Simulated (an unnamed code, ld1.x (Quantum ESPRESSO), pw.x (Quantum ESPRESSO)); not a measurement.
# Equation-of-state test of one PAW potential (Co (Z = 27))

```json
{"Element": "cobalt", "Generator": "ld1.x (Quantum ESPRESSO) 7.5", "Type": "PAW", "Functional": "PBE", "Relativity": "scalar-relativistic", "Frozen core": "[Ne]", "Valence charge": "17", "Reference configuration": "3s2 3p6 3d7 4s2 4p0", "Partial waves": "3s (bound): rcut 1.05, rcutus 1.15 bohr; 4s (bound): rcut 1.05, rcutus 1.15 bohr; 3p (bound): rcut 1.15, rcutus 1.55 bohr; 4p (bound, empty): rcut 1.15, rcutus 1.55 bohr; 3d (bound): rcut 1.20, rcutus 1.60 bohr; 3d channel at 0.6 Ry: rcut 1.20, rcutus 1.60 bohr", "Local potential": "all-electron potential smoothed inside 1.50 bohr (lloc = -1)", "Core correction": "a·sin(br)/r model core inside 1.30 bohr", "Augmentation charge": "PSQ, inside the norm-conserving radii"}
```

Atomic tests: cutoffs needed: 55 Ry and 90 Ry (the cutoffs (Ry, on a coarse ladder) from which the occupation-weighted sum of valence levels, in a spherical-Bessel basis at the reference potential, stays within 10 and 1 mRy of its value at 400 Ry); ghost test: no extra level below or beside the all-electron valence levels (s, p, d, f tested) (spherical-Bessel basis up to 400 Ry, 20 bohr box); configuration tests: 1 of 7 tests not solved or not reliable.

Crystal test: fcc Co in pw.x 7.5, no spin, 16³ k-points, Fermi–Dirac smearing 0.01 Ry, cutoffs 110/880 Ry. The lattice is a test structure that the element need not adopt, and mesh and smearing are coarse. Spin polarisation and strong correlation are left out, which matters for this element.

pw.x input:

```
&control
  calculation='scf', prefix='x', pseudo_dir='./', outdir='./tmp', tstress=.true., disk_io='low'
/
&system
  ibrav=0, nat=1, ntyp=1, ecutwfc=110, ecutrho=880, nbnd=17,
  occupations='smearing', smearing='fd', degauss=0.01
/
&electrons
  conv_thr=1e-09, mixing_beta=0.4, electron_maxstep=70
/
ATOMIC_SPECIES
Co 1.0 Co.UPF
CELL_PARAMETERS angstrom
  0.00000000 1.73147813 1.73147813
  1.73147813 0.00000000 1.73147813
  1.73147813 1.73147813 0.00000000
ATOMIC_POSITIONS crystal
Co 0.0000 0.0000 0.0000
K_POINTS automatic
16 16 16 0 0 0
```

```bash
pw.x < Co.scf.in > Co.scf.out
```

Q: How does the run end?

A: It converges; the pressure is -1.56 GPa against -0.50 GPa from all-electron LAPW. Atomic configuration tests: 1 of 7 tests not solved or not reliable. The log shows:

```
     charge density cutoff     =     880.0000  Ry
     scf convergence threshold =      1.0E-09
     Exchange-correlation= SLA  PW   PBX  PBC
     number of k points=   145  Fermi-Dirac smearing, width (Ry)=  0.0100
     iteration #  1     ecut=   110.00 Ry     beta= 0.40
     total energy              =    -376.70366169 Ry
     estimated scf accuracy    <       0.37279253 Ry
     iteration #  2     ecut=   110.00 Ry     beta= 0.40
     total energy              =    -376.70952514 Ry
     estimated scf accuracy    <       0.03654817 Ry
     iteration #  3     ecut=   110.00 Ry     beta= 0.40
     total energy              =    -376.71493143 Ry
     estimated scf accuracy    <       0.05986690 Ry
     iteration #  4     ecut=   110.00 Ry     beta= 0.40
     total energy              =    -376.71679048 Ry
     estimated scf accuracy    <       0.00016366 Ry
     [... 6 iterations left out ...]
     iteration # 11     ecut=   110.00 Ry     beta= 0.40
     total energy              =    -376.71695305 Ry
     estimated scf accuracy    <       0.00000016 Ry
     iteration # 12     ecut=   110.00 Ry     beta= 0.40
     total energy              =    -376.71695306 Ry
     estimated scf accuracy    <       0.00000001 Ry
     iteration # 13     ecut=   110.00 Ry     beta= 0.40
     total energy              =    -376.71695306 Ry
     estimated scf accuracy    <          1.4E-09 Ry
     iteration # 14     ecut=   110.00 Ry     beta= 0.40
     the Fermi energy is    19.6591 ev
!    total energy              =    -376.71695306 Ry
     estimated scf accuracy    <          1.8E-10 Ry
     smearing contrib. (-TS)   =      -0.01010598 Ry
     The total energy is F=E-TS. E is the sum of the following terms:
     one-electron contribution =    -136.77220670 Ry
     hartree contribution      =      79.56598352 Ry
     xc contribution           =     -29.62602983 Ry
     ewald contribution        =    -202.47818771 Ry
     one-center paw contrib.   =     -87.39640637 Ry
     convergence has been achieved in  14 iterations
          total   stress  (Ry/bohr**3)                   (kbar)     P=      -15.61
```

Time and hardware: one of the runs behind this took 1.6 s of wall time on one thread of Arm Neoverse V2. The machine was shared with other jobs, which can slow a run.
